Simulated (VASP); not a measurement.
From VASP inputs to the unnamed code: GeSe (strained rocksalt)

INCAR

```
ENCUT = 520
LREAL = .FALSE.
SIGMA = 0.02
PREC = Accurate
NELM = 120
NSW = 0
NBANDS = 17
GGA = PE
LASPH = .TRUE.
LCHARG = .FALSE.
LWAVE = .FALSE.
IBRION = -1
ISIF = 2
ISMEAR = -1
EDIFF = 1E-7
```

KPOINTS

```
KPOINTS created by Atomic Simulation Environment
0
Gamma
8 8 8
0 0 0
```

KPOINTS_OPT

```
special points
7
Reciprocal
0.0000000000 0.0000000000 0.0000000000 1
0.5000000000 0.0000000000 0.5000000000 1
0.6250000000 0.2500000000 0.6250000000 1
0.3750000000 0.3750000000 0.7500000000 1
0.5000000000 0.5000000000 0.5000000000 1
0.5000000000 0.2500000000 0.7500000000 1
-0.0092770000 -0.0050460000 0.4952800000 1
```

POSCAR

```
Ge Se
 1.0000000000000000
     0.0000000000000000    2.8389994711000002    2.8389994711000002
     2.8389994711000002    0.0000000000000000    2.8389994711000002
     2.8389994711000002    2.8389994711000002    0.0000000000000000
 Ge  Se
   1   1
Cartesian
  0.0000000000000000  0.0000000000000000  0.0000000000000000
  2.8389994711000002  2.8389994711000002  2.8389994711000002
```

VASP ran with the recommended PBE PAW datasets (20 valence electrons in the cell).

Q: Write an unnamed-code input for this cell and level of theory.

A: 

```yaml
crystal:
  lattice:
    - [0.0, 2.8389994711, 2.8389994711]
    - [2.8389994711, 0.0, 2.8389994711]
    - [2.8389994711, 2.8389994711, 0.0]
  atoms:
    - { symbol: Ge, position: [0.0, 0.0, 0.0] }
    - { symbol: Se, position: [0.5, 0.5, 0.5] }
kpoints:
  mp_grid: { grid: [8, 8, 8] }
  band_path:
    path:
      - [0.0, 0.0, 0.0]
      - [0.5, 0.0, 0.5]
      - [0.625, 0.25, 0.625]
      - [0.375, 0.375, 0.75]
      - [0.5, 0.5, 0.5]
      - [0.5, 0.25, 0.75]
      - [-0.009277, -0.005046, 0.49528]
    npoints: 1
hamiltonian:
  xc: pbe
scf:
  occupations: { method: fermi_dirac, width: 0.02 }
  n_extra_bands: 4
output:
  forces: true
  stress: true
  eigenvalues: true
  write_density: true
  write_potential: true
  elf: true
  volumetric_format: npy
```

Other inputs would serve too.

|  | VASP | unnamed code |
| --- | --- | --- |
| gap between bands v and c | 0.00 eV | 0.00 eV |
| least direct gap | 0.00 eV | 0.00 eV |
| pressure | -0.4 GPa | -0.5 GPa |

The two codes use different PAW datasets and cutoffs. VASP's cell holds 20 valence electrons and the unnamed code's 30. The unnamed code's stress includes a Pulay correction; VASP's doesn't.

The PBE single point behind this (2 atoms in its input) took 24 s of wall time on one MPI rank of Intel Xeon Platinum 8488C. Launch command: `mpirun -np 1 vasp_std`. The host was shared, so the time is rough.
